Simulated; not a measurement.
Method: DFT PBE, scalar-relativistic, plane waves, PAW, and for the lanthanide a 4f-in-core norm-conserving potential. Settings: cutoff 770 eV, Γ-centred meshes spaced at most about 0.3 Å⁻¹, and about 0.25 Å⁻¹ or finer for metals (2π included), Gaussian smearing. No spin polarisation.

All energies are static (0 K, no zero-point motion).

Problem. Which of these relaxed structures of ErBe is the lowest in energy?
A. Space group P6_3/mmc (No. 194), hexagonal, a = 3.632 Å, c = 7.503 Å. Er is surrounded by 6 Be at 2.81 Å and 6 Er at 3.63 Å; Be is surrounded by 6 Er at 2.81 Å.
B. Space group P4/nmm (No. 129), tetragonal, a = 3.091 Å, c = 7.854 Å. Er is surrounded by 5 Be at 2.97–3.01 Å, 4 Er at 3.09 Å and 4 Er at 3.56 Å; around Be lie 4 Be at 2.36 Å, 5 Er at 2.97–3.01 Å and 4 Be at 3.09 Å.
C. Space group Pm-3m (No. 221), cubic, a = 3.369 Å. Er is surrounded by 8 Be at 2.92 Å and 6 Er at 3.37 Å; Be is surrounded by 8 Er at 2.92 Å and 6 Be at 3.37 Å.

Solution. C. The next of these, B, lies 185 meV/atom higher. Forms: C caesium chloride type, Pm-3m; B P4/nmm; A P6_3/mmc. Counting all near atoms (those within 1.25 times the shortest distance at each site; a plus sign parts nearer from farther groups): C has Er 8+6, Be 8+6; B has Er 9+4, Be 4; A has Er 6, Be 6. All come from invented guesses. Even the lowest of the cells shown lies +0.09 eV/atom against the elements.

Cells relaxed within their symmetry can be saddle points. Some candidate types were left out of the draw beforehand, so a known form may be missing.

The lanthanide is trivalent by construction, without f bands, f moments or other valences. The reference runs of the other elements, and any phases without the lanthanide, used 420 eV, which shifts energies against them by under 10 meV/atom. The lanthanide's reference is the lowest of its hcp, dhcp and fcc cells.
